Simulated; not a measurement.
Computed with DFT PBE, scalar-relativistic, plane waves, PAW. All cells share a 420 eV cutoff and Γ-centred k meshes spaced at most about 0.3 Å⁻¹ (about 0.25 or finer for metals, 2π included). No spin polarisation.

All energies are static (0 K, no zero-point motion).

Compare these two cells of La₆N, each relaxed at this level.

A.

```cif
data_structure
_symmetry_space_group_name_H-M 'P4/mmm'
_symmetry_Int_Tables_number 123
_cell_length_a 3.8073
_cell_length_b 3.8073
_cell_length_c 15.4995
_cell_angle_alpha 90.000
_cell_angle_beta 90.000
_cell_angle_gamma 90.000
_cell_volume 224.68
loop_
_atom_site_label
_atom_site_type_symbol
_atom_site_symmetry_multiplicity
_atom_site_Wyckoff_symbol
_atom_site_fract_x
_atom_site_fract_y
_atom_site_fract_z
_atom_site_occupancy
La1 La 2 h 0.50000 0.50000 0.84583 1
La2 La 1 a 0.00000 0.00000 0.00000 1
La3 La 2 g 0.00000 0.00000 0.66242 1
La4 La 1 d 0.50000 0.50000 0.50000 1
N1 N 1 c 0.50000 0.50000 0.00000 1
```

B.

```cif
data_structure
_symmetry_space_group_name_H-M 'P-31m'
_symmetry_Int_Tables_number 162
_cell_length_a 6.6222
_cell_length_b 6.6222
_cell_length_c 6.1490
_cell_angle_alpha 90.000
_cell_angle_beta 90.000
_cell_angle_gamma 120.000
_cell_volume 233.53
loop_
_atom_site_label
_atom_site_type_symbol
_atom_site_symmetry_multiplicity
_atom_site_Wyckoff_symbol
_atom_site_fract_x
_atom_site_fract_y
_atom_site_fract_z
_atom_site_occupancy
La1 La 6 k 0.31589 0.00000 0.23148 1
N1 N 1 a 0.00000 0.00000 0.00000 1
```

Question: Which is lower in energy, and by how much?

Answer: A is lower, by 20 meV/atom. A has space group P4/mmm (No. 123), 32.1 Å³/atom and no gap on its mesh; B has space group P-31m (No. 162), 33.4 Å³/atom and no gap. Counting La atoms around N (those within 1.25 times the shortest such distance or 1.15 times the sum of covalent radii, 1.27 where that leaves under three; a plus sign parts nearer from farther groups), A has N 2+4 and B has N 6. The denser one is the lower, and pressure would at first widen the difference. In A, La on a site of symmetry 4mm has 1 N at 2.39 Å and 12 La at 3.60–3.92 Å; La on a site of symmetry 4/mmm has 4 N at 2.69 Å and 12 La at 3.60–3.81 Å; N is surrounded by 2 La at 2.39 Å and 4 La at 2.69 Å; 2 more sites not described. In B, La is surrounded by 1 N at 2.53 Å and 12 La at 3.53–4.11 Å; N has 6 La at 2.53 Å. Both come from invented guesses. The lowest form computed isn't among them: it has space group P-3m1 (No. 164), 32.3 Å³/atom and lies 12 meV/atom below the best shown.

The k mesh leaves some 4 meV/atom of noise in the energy of each metallic cell. Cells relaxed within their symmetry can be saddle points. Some candidate types were left out of the draw beforehand, so a known form may be missing.
